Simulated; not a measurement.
Method: DFT PBE, scalar-relativistic, plane waves, PAW. Settings: cutoff 420 eV, Γ-centred meshes spaced at most about 0.3 Å⁻¹, and about 0.25 Å⁻¹ or finer for metals (2π included), Gaussian smearing. No spin polarisation.

All energies are static (0 K, no zero-point motion).

Two forms of PtAu2Se4 were relaxed alike.

A.

```cif
data_structure
_symmetry_space_group_name_H-M 'P4/mmm'
_symmetry_Int_Tables_number 123
_cell_length_a 7.5278
_cell_length_b 7.5278
_cell_length_c 2.8341
_cell_angle_alpha 90.000
_cell_angle_beta 90.000
_cell_angle_gamma 90.000
_cell_volume 160.60
loop_
_atom_site_label
_atom_site_type_symbol
_atom_site_symmetry_multiplicity
_atom_site_Wyckoff_symbol
_atom_site_fract_x
_atom_site_fract_y
_atom_site_fract_z
_atom_site_occupancy
Pt1 Pt 1 a 0.00000 0.00000 0.00000 1
Se1 Se 4 j 0.23082 0.23082 0.00000 1
Au1 Au 2 e 0.00000 0.50000 0.50000 1
```

B.

```cif
data_structure
_symmetry_space_group_name_H-M 'P-3m1'
_symmetry_Int_Tables_number 164
_cell_length_a 4.0028
_cell_length_b 4.0028
_cell_length_c 12.8471
_cell_angle_alpha 90.000
_cell_angle_beta 90.000
_cell_angle_gamma 120.000
_cell_volume 178.27
loop_
_atom_site_label
_atom_site_type_symbol
_atom_site_symmetry_multiplicity
_atom_site_Wyckoff_symbol
_atom_site_fract_x
_atom_site_fract_y
_atom_site_fract_z
_atom_site_occupancy
Pt1 Pt 1 b 0.00000 0.00000 0.50000 1
Se1 Se 2 d 0.33333 0.66667 0.87983 1
Se2 Se 2 d 0.66667 0.33333 0.40849 1
Au1 Au 2 c 0.00000 0.00000 0.18467 1
```

Task: Which would you expect to be lower, and how large is the difference?

Result: B is lower, by 32 meV/atom. A has space group P4/mmm (No. 123), 22.9 Å³/atom and no gap on its mesh; B has space group P-3m1 (No. 164), 25.5 Å³/atom and no gap. Counting Se atoms around Au and Pt (those within 1.25 times the shortest such distance or 1.15 times the sum of covalent radii; the shortest distance is added where it is long for a bond), A has Pt 4, Au 8 from 3.0 Å and B has Pt 6, Au 3. Even the lower one lies +0.04 eV/atom against the reference forms of the elements (uncorrected), so neither is stable at this level. Both come from invented guesses. The lowest form computed isn't among them: it has space group P2/m (No. 10), 26.7 Å³/atom and lies 258 meV/atom below the best shown.

No dispersion correction is applied, so the spacing and binding between layers, chains or molecules are poorly described (P-3m1), and this can change margins and order among such cells. Spin–orbit coupling, which can matter for Au and Pt, is left out. Cells relaxed within their symmetry can be saddle points. Some types were kept out of the candidates beforehand, so the set may lack a known form.
